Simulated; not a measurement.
Theory: DFT PBE, scalar-relativistic, plane waves, PAW. Settings: cutoff 420 eV, Γ-centred meshes spaced at most about 0.3 Å⁻¹, and about 0.25 Å⁻¹ or finer for metals (2π included), Gaussian smearing. Collinear spin in cells that started with moments and kept them past the coarse steps, no spin elsewhere.

Temperature and zero-point effects are left out. All come from trial cells, and lower structures may exist.

Task: These unrelaxed guesses for LaScF2 are each relaxed within their symmetry. Order them by the energy at which they end, lowest first.
1.

```
La Sc F
1.0
     3.63791    0.00000    0.00000
    -1.81895    3.15052    0.00000
     0.00000    0.00000    7.65698
La Sc F
1 1 2
Direct
  0.00000 0.00000 0.50000
  0.00000 0.00000 0.00000
  0.00000 0.00000 0.25456
  0.00000 0.00000 0.74544
```

2.

```
La Sc F
1.0
     0.00000    4.10626    4.10626
     4.10626    0.00000    4.10626
     4.10626    4.10626    0.00000
La Sc F
2 2 4
Direct
  0.75000 0.75000 0.75000
  0.50000 0.50000 0.50000
  0.00000 0.00000 0.00000
  0.25000 0.25000 0.25000
  0.12500 0.12500 0.12500
  0.12500 0.12500 0.62500
  0.12500 0.62500 0.12500
  0.62500 0.12500 0.12500
```

3.

```
La Sc F
1.0
     3.68331    0.00000    0.00000
     0.00000    3.68331    0.00000
     0.00000    0.00000    5.14895
La Sc F
1 1 2
Direct
  0.50000 0.50000 0.00000
  0.00000 0.00000 0.50000
  0.00000 0.00000 0.00000
  0.50000 0.50000 0.50000
```

4.

```
La Sc F
1.0
     4.11473    0.00000    0.00000
     0.00000    4.11473    0.00000
     0.00000    0.00000    3.96400
La Sc F
1 1 2
Direct
  0.50000 0.50000 0.50000
  0.00000 0.00000 0.00000
  0.50000 0.00000 0.00000
  0.00000 0.50000 0.00000
```

Result: 1 (ends in P6/mmm, 0 meV/atom), 4 (ends in P4/mmm, 89 meV/atom), 3 (ends in P4/mmm, 269 meV/atom), 2 (ends in Fd-3m, 0.44 eV/atom).

A magnetic state wasn't ruled out in cells without spin, among them P4/mmm at 17.4 Å³/atom. Another magnetic order may lie lower. Cells relaxed within their symmetry can be saddle points. Some structure types and database cells were kept out of the candidates from the start, so a known form may be missing.

Timing: 4 of the runs behind this (PBE cell relaxation; inputs of 4 to 8 atoms) took 98 s to 12 min of wall time each, on one thread of Intel Xeon at 2.5 GHz (Skylake/Cascade Lake). Launch command: `dft run input.yaml --threads 1 --pin off --max-ram 2560MiB --backend cpu --events-out ev --progress --plain --runs-dir out`. The hosts were shared, so the times are rough. The program was a development build.
